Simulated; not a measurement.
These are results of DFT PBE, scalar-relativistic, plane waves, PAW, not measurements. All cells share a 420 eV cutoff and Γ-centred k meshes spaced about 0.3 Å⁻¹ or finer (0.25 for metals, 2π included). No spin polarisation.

All energies are static (0 K, no zero-point motion).

Compare these two cells of BaZrO₃, each relaxed at this level.

A.

```xyz
10
Lattice="2.0712 -6.3931 0.0000 2.0712 6.3931 0.0000 0.0000 0.0000 6.3521" Properties=species:S:1:pos:R:3 pbc="T T T"
Ba    2.0712    3.9566    1.5880
Ba    2.0712   -3.9566    4.7641
Zr    2.0712   -0.3075    4.7641
Zr    2.0712    0.3075    1.5880
O     2.0712    6.2978    4.7641
O     2.0712   -1.4970    3.0902
O     2.0712   -1.4970    0.0859
O     2.0712    1.4970    6.2663
O     2.0712    1.4970    3.2619
O     2.0712   -6.2978    1.5880
```

B.

```xyz
10
Lattice="5.7262 0.0000 0.0000 -2.8631 4.9591 0.0000 0.0000 0.0000 10.5085" Properties=species:S:1:pos:R:3 pbc="T T T"
Ba    0.0000    0.0000    7.4166
Ba    0.0000    0.0000    3.0919
Zr    0.0000    3.3060    5.2542
Zr    2.8631    1.6530    5.2542
O     1.1208    1.9414    6.4288
O     3.4846    0.0000    6.4288
O    -1.7423    3.0177    6.4288
O     1.7423    3.0177    4.0797
O     2.2417    0.0000    4.0797
O    -1.1208    1.9414    4.0797
```

Question: Which is lower in energy, and by how much?

Answer: A is lower, by 44 meV/atom. A has space group Cmcm (No. 63), 16.8 Å³/atom and a gap of 2.73 eV on its mesh; B has space group P-31m (No. 162), 29.8 Å³/atom and a gap of 1.79 eV. Counting O atoms around Ba and Zr (those within 1.25 times the shortest such distance or 1.15 times the sum of covalent radii, 1.27 where that leaves under three; a plus sign parts nearer from farther groups), A has Ba 5+2, Zr 4+2 and B has Ba 3, Zr 6. In A, around Ba lie 1 O at 2.53 Å, 4 O at 2.73 Å, 2 O at 2.98 Å, 2 Zr at 3.44 Å and 1 Zr at 3.65 Å; Zr is surrounded by 4 O at 2.05–2.08 Å, 2 O at 2.35 Å, 2 Zr at 3.24 Å, 2 Ba at 3.44 Å and 1 Ba at 3.65 Å; O on a site of symmetry m2m is surrounded by 2 Zr at 2.08 Å and 1 Ba at 2.53 Å; 1 more site not described. In B, around Ba lie 3 O at 2.45 Å, 3 O at 3.62 Å and 6 Zr at 3.95 Å; Zr has 6 O at 2.12 Å, 3 Zr at 3.31 Å and 6 Ba at 3.95 Å; around O lie 2 Zr at 2.12 Å and 1 Ba at 2.45 Å. Both come from trial cells of a structure search, whose lowest cell (cubic perovskite type, Pm-3m, 15.1 Å³/atom) lies 201 meV/atom below the lower of the two. The part of the Crystallography Open Database at hand lists BaZrO3 in space group No. 221, which no cell shown has.

No dispersion correction is applied, so the spacing and binding between layers, chains or molecules are poorly described (P-31m), and this can change margins and order among such cells. Kohn–Sham gaps at this level usually fall short of measured ones. Cells relaxed within their symmetry can be saddle points. Some structure types and database cells were kept out of the candidates from the start, so a known form may be missing.

Timing: 3 of the runs behind this (PBE cell relaxation; inputs of 5 to 10 atoms) needed 14 s to 2.4 min of wall time each, on one thread of Intel Xeon at 2.7 GHz. Launch command: `dft run input.yaml --threads 1 --pin off --max-ram 2560MiB --backend cpu --events-out ev --progress --plain --runs-dir out`. The hosts were shared, and the program was a development build.
